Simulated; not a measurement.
Method: DFT PBE, scalar-relativistic, plane waves, PAW. Cutoff 420 eV, Γ-centred meshes of about 0.25 Å⁻¹ or finer for metals and 0.3 Å⁻¹ for insulators (2π included), Gaussian smearing. No spin polarisation.

These are static total energies at zero pressure.

Compare these two cells of TaMo2C3, each relaxed at this level.

1. Space group P6_3/mmc (No. 194), hexagonal, a = 3.040 Å, c = 15.971 Å. Ta is surrounded by 6 C at 2.20 Å, 6 Ta at 3.04 Å and 6 Mo at 3.14 Å; Mo is surrounded by 6 C at 2.17–2.24 Å, 1 Mo at 2.79 Å, 6 Mo at 3.04 Å and 3 Ta at 3.14 Å; around C on a site of symmetry 3m lie 3 Mo at 2.17 Å and 3 Ta at 2.20 Å; around C on a site of symmetry -6m2 lie 6 Mo at 2.24 Å.

2. Space group P-62m (No. 189), hexagonal, a = 5.125 Å, c = 2.844 Å. Ta has 6 C at 2.25 Å, 2 Ta at 2.84 Å and 6 Mo at 2.96 Å; Mo is surrounded by 6 C at 2.21 Å, 5 Mo at 2.84–2.96 Å and 3 Ta at 2.96 Å; C is surrounded by 4 Mo at 2.21 Å and 2 Ta at 2.25 Å.

Question: Which form is favoured at zero pressure, and by what margin per atom?

Answer: Cell 1 is lower, by 101 meV/atom. Cell 1 has space group P6_3/mmc (No. 194), 10.7 Å³/atom and no gap on its mesh; cell 2 has Ta and Mo ordered on tungsten carbide sites, space group P-62m (No. 189), 10.8 Å³/atom and no gap. Both come from trial cells of a structure search.

Spin–orbit coupling, which can matter for Ta, is left out. Trial moments fell under 0.15 μB along the way in P6_3/mmc and P-62m; another start might hold them. With atoms moved at random, cell 1 came back. Cell 2 had no clear such test and can be a saddle point.

Wall-clock times, where recorded: PBE single point (2 runs, 6 to 12 atoms), 17 to 30 s each on one thread; PBE cell relaxation (2 runs, 6 to 12 atoms), 63 s to 2.3 min each on one thread; PBE phonon run, 4.3 min on 3 threads. They ran on Intel Xeon Platinum 8259CL (Skylake/Cascade Lake). Each time covers all that its run computed. The hosts were shared, so the times are rough. The program was a development build.
